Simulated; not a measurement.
Kick test of a cell of Ti2Al

The structure comes from a generated guess, relaxed at this level; another structure or a mixture of phases may lie lower.

Theory: DFT PBE, scalar-relativistic, plane waves, PAW. Settings: cutoff 420 eV, Γ-centred mesh 18×18×8 on the computed 3-atom cell, Gaussian smearing of 0.10 eV; no spin polarisation.

The cell below (3 atoms, space group C222 (No. 21)) is relaxed within its symmetry.

```
Ti Al
1.0
     1.42309   -2.57858    0.00000
     1.42309    2.57858    0.00000
     0.00000    0.00000    7.02674
Ti Al
2 1
Direct
  0.00000 0.50000 0.33643
  0.50000 0.00000 0.66357
  0.00000 0.00000 0.00000
```

For the test a repeat of it with 6 atoms (edges 2.95, 4.99, 7.03 Å) was strained at random (σ = 1.5 % a component), the atoms were moved at random (σ = 0.15 Å), and all was relaxed again on a coarse 8×4×4 mesh (in the run’s order of axes) with 0.20 eV smearing, with no symmetry imposed.

Problem. Is the structure stable against such a distortion?

Solution. It doesn't return. The energy falls by 111 meV/atom on that mesh, the volume changes by -0.1 %, and the end has space group R3m (No. 160) at a loose tolerance. Relaxed again on an 18×18×18 mesh with 0.10 eV smearing, the new structure lies 110 meV/atom below the first (mesh in the axes of the run's cell; the cell below is made exact in the group named). Space group R3m (No. 160), trigonal, a = 2.933 Å, c = 20.732 Å. Ti on its first site has 9 Ti at 2.82–2.93 Å and 3 Al at 2.88 Å; around Ti on its second site lie 9 Ti at 2.82–2.93 Å and 3 Al at 2.88 Å; Al has 6 Ti at 2.88 Å and 6 Al at 2.93 Å.

```yaml
crystal:
  lattice:
    - [1.46637, 0.84661, 6.91060]
    - [-1.46637, 0.84661, 6.91060]
    - [0.00000, -1.69321, 6.91060]
  atoms:
    - { symbol: Ti, position: [0.38728, 0.38728, 0.38728] }
    - { symbol: Ti, position: [0.16281, 0.16281, 0.16281] }
    - { symbol: Al, position: [0.94178, 0.94178, 0.94178] }
```

Wall times, where recorded: PBE single point (6 atoms), 12 s; PBE cell relaxation (3 runs, 3 to 6 atoms), 2.7 to 3.3 min each. They ran on one thread of Intel Xeon Platinum 8259CL (Skylake/Cascade Lake). Launch command: `dft run input.yaml --threads 1 --pin off --max-ram 2560MiB --backend cpu --events-out ev --progress --plain --runs-dir out`. This isn't a like-for-like benchmark. The hosts were shared, and the program was a development build.
